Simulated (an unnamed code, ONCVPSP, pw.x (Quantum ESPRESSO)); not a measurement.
From atom to crystal: ONCV potential for Ge

- Element: Ge (Z = 32)
- Generator: ONCVPSP 4.0.1.1 (patched build)
- Type: optimised norm-conserving Vanderbilt (ONCV)
- Functional: PBE
- Relativity: scalar-relativistic
- Frozen core: [Ar] 3d10
- Valence charge: 4
- Reference configuration: 4s2 4p2
- Partial waves: 4s: rc 1.65 bohr, ncon 3, nbas 7, qcut 4.1 1/bohr, 2 projectors, debl 3 Ha; 4p: rc 1.95 bohr, ncon 3, nbas 7, qcut 4.8 1/bohr, 2 projectors, debl 0.8 Ha; d scattering state at 0.26 Ha: rc 2.00 bohr, ncon 4, nbas 7, qcut 5.4 1/bohr, 2 projectors, debl 3.7 Ha
- Local potential: polynomial inside 1.50 bohr (lpopt 5, dvloc0 0 Ha)
- Core correction: none

Atomic tests: cutoffs needed: 8.2 Ha and 32 Ha (the cutoffs (Ha) at which the residual kinetic energy of the hardest occupied pseudo-wave falls to 1 and 0.1 mHa per electron) The cutoffs count occupied waves only; projector 2 of the d channel, the hardest unoccupied one, needs 64 Ha at the loose tolerance.; ghost test: no bound ghost flagged; GHOST(+) flagged for s at 129.6 eV; largest excitation error: +73 meV (all-electron minus pseudo) for 4s1 4p0, out of 4 test configurations.

Crystal test: diamond Ge in pw.x 7.5, no spin, 8³ k-points, Fermi–Dirac smearing 0.01 Ry, cutoffs 75/300 Ry. The lattice is a test structure that the element need not adopt, and mesh and smearing are coarse.

pw.x input:

```
&control
  calculation='scf', prefix='x', pseudo_dir='./', outdir='./tmp', tstress=.true., disk_io='none'
/
&system
  ibrav=0, nat=2, ntyp=1, ecutwfc=75, ecutrho=300, nbnd=11,
  occupations='smearing', smearing='fd', degauss=0.01
/
&electrons
  conv_thr=1e-09, mixing_beta=0.4, electron_maxstep=70
/
ATOMIC_SPECIES
Ge 1.0 Ge.UPF
CELL_PARAMETERS angstrom
  0.00000000 2.88253474 2.88253474
  2.88253474 0.00000000 2.88253474
  2.88253474 2.88253474 0.00000000
ATOMIC_POSITIONS crystal
Ge 0.0000 0.0000 0.0000
Ge 0.2500 0.2500 0.2500
K_POINTS automatic
8 8 8 0 0 0
```

```bash
pw.x < Ge.scf.in > Ge.scf.out
```

**Question.** How does the run end?

**Answer.** It converges; the pressure is 0.39 GPa against 0.00 GPa from all-electron LAPW.  The log shows:

```
     number of k points=    29  Fermi-Dirac smearing, width (Ry)=  0.0100
     iteration #  1     ecut=    75.00 Ry     beta= 0.40
     total energy              =     -15.75129420 Ry
     estimated scf accuracy    <       0.02980638 Ry
     iteration #  2     ecut=    75.00 Ry     beta= 0.40
     total energy              =     -15.75039854 Ry
     estimated scf accuracy    <       0.00934503 Ry
     iteration #  3     ecut=    75.00 Ry     beta= 0.40
     total energy              =     -15.75085516 Ry
     estimated scf accuracy    <       0.00009615 Ry
     iteration #  4     ecut=    75.00 Ry     beta= 0.40
     total energy              =     -15.75093124 Ry
     estimated scf accuracy    <       0.00000293 Ry
     iteration #  5     ecut=    75.00 Ry     beta= 0.40
     total energy              =     -15.75093282 Ry
     estimated scf accuracy    <       0.00000032 Ry
     iteration #  6     ecut=    75.00 Ry     beta= 0.40
     total energy              =     -15.75093287 Ry
     estimated scf accuracy    <       0.00000019 Ry
     iteration #  7     ecut=    75.00 Ry     beta= 0.40
     total energy              =     -15.75093290 Ry
     estimated scf accuracy    <          6.4E-09 Ry
     iteration #  8     ecut=    75.00 Ry     beta= 0.40
     total energy              =     -15.75093290 Ry
     estimated scf accuracy    <          1.9E-09 Ry
     iteration #  9     ecut=    75.00 Ry     beta= 0.40
     the Fermi energy is     5.2353 ev
!    total energy              =     -15.75093290 Ry
     estimated scf accuracy    <          1.8E-10 Ry
     smearing contrib. (-TS)   =      -0.00084477 Ry
     The total energy is F=E-TS. E is the sum of the following terms:
     one-electron contribution =       3.49397002 Ry
     hartree contribution      =       1.20681493 Ry
     xc contribution           =      -4.62829457 Ry
     ewald contribution        =     -15.82257851 Ry
     convergence has been achieved in   9 iterations
          total   stress  (Ry/bohr**3)                   (kbar)     P=        3.86
     Message from routine punch:
     Nothing written, as per user request (disk_io='none')
```

Timing: one of the runs behind this, made with ONCVPSP, took 3.5 s of wall time on one thread of Arm Neoverse V1. Command: `oncvpsp.x < Ge.dat > Ge.out`. The machine was shared, so the time is rough.
